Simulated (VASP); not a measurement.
Wanted: the native input for a VASP 6.6.1 run.

```
Task                   : single point
Functional             : PBE
Dispersion             : D3(BJ)
Potentials or basis    : VASP PAW PBE potentials, release 64 (B, N)
Cutoff                 : 520 eV
k mesh                 : 2 × 2 × 1
Occupations            : fermi-dirac, width 0.02 eV
Spin                   : no spin polarisation
Dipole correction      : no
Further INCAR settings : LREAL = Auto; ALGO = Fast; EDIFF = 1e-06; NBANDS = 57
```

The structure of B9N11 lies in POSCAR:

```
B9N11
1.0
    7.5300000000      0.0000000000      0.0000000000
   -3.7650000000      6.5211710000      0.0000000000
    0.0000000000      0.0000000000     11.0000000000
B N
9 11
Direct
    0.0089731384      0.0036036473      0.0729545455
    0.0004527601      0.3346638203      0.0669363636
    0.0022056139      0.6642518652      0.0593272727
    0.3432275630     -0.0028675831      0.0794454545
    0.3401372407      0.3419477882      0.0850272727
    0.3332547399      0.6587007149      0.0856000000
    0.6777215638      0.0003833667      0.0923272727
    0.6646862875      0.3352158684      0.0752818182
    0.6758654872      0.6646659013      0.0891818182
    0.2349715940      0.1082167605      0.0895090909
    0.2239476456      0.4427425688      0.0800636364
    0.2264180338      0.7720392549      0.0706818182
    0.5631779594      0.1087994779      0.0815636364
    0.5561523480      0.4446287331      0.0906181818
    0.5574861428      0.7749988461      0.0969909091
    0.8941941853      0.1068213056      0.0721636364
    0.8795709754      0.4446133984      0.0481727273
    0.9020342682      0.7851043931      0.0681363636
    0.1205511210      0.4141434107      0.4392454545
    0.2159002291      0.4369000598      0.3614636364
```

The cell was built by a generator and needn't be a form met in nature.

One way to write it, as run:

INCAR

```
PREC     = Accurate       # precision mode
ENCUT    = 520            # plane-wave cutoff, eV
EDIFF    = 1E-6           # SCF threshold, eV
ISMEAR   = -1             # smearing method
SIGMA    = 0.02           # smearing width, eV
LREAL    = Auto         
LASPH    = True           # aspherical terms in the spheres
NELM     = 100            # most SCF steps
ALGO     = Fast           # electronic algorithm
ISIF     = 2              # what is computed and relaxed
LWAVE    = False          # write WAVECAR
LCHARG   = False          # write CHGCAR
GGA      = PE             # functional
IVDW     = 12             # dispersion correction
NBANDS   = 57             # bands
```

KPOINTS

```
Automatic mesh
0
Gamma
  2 2 1
```

Potentials or basis: VASP PAW PBE potentials, release 64 (B, N).

Run with:

```bash
$ cat potpaw_PBE.64/B/POTCAR potpaw_PBE.64/N/POTCAR > POTCAR
$ mpirun -np 1 vasp_std > vasp.out
```

Results of the run:

```json
{"Largest force": "6.873 eV/Å", "Band gap on the k mesh": "4.00 eV, indirect (least direct gap 4.01 eV)", "Dispersion energy per atom": "-0.076 eV"}
```

Caveat: the k mesh is coarse (spacing up to 0.48 Å⁻¹), so the values aren't converged; the standard files for N, O and F lose accuracy on very short bonds.

Wall time 4.1 min on 1 thread of Intel(R) Xeon(R) 6975P-C (Granite Rapids), with other jobs on the host, peak memory 0.61 GiB.
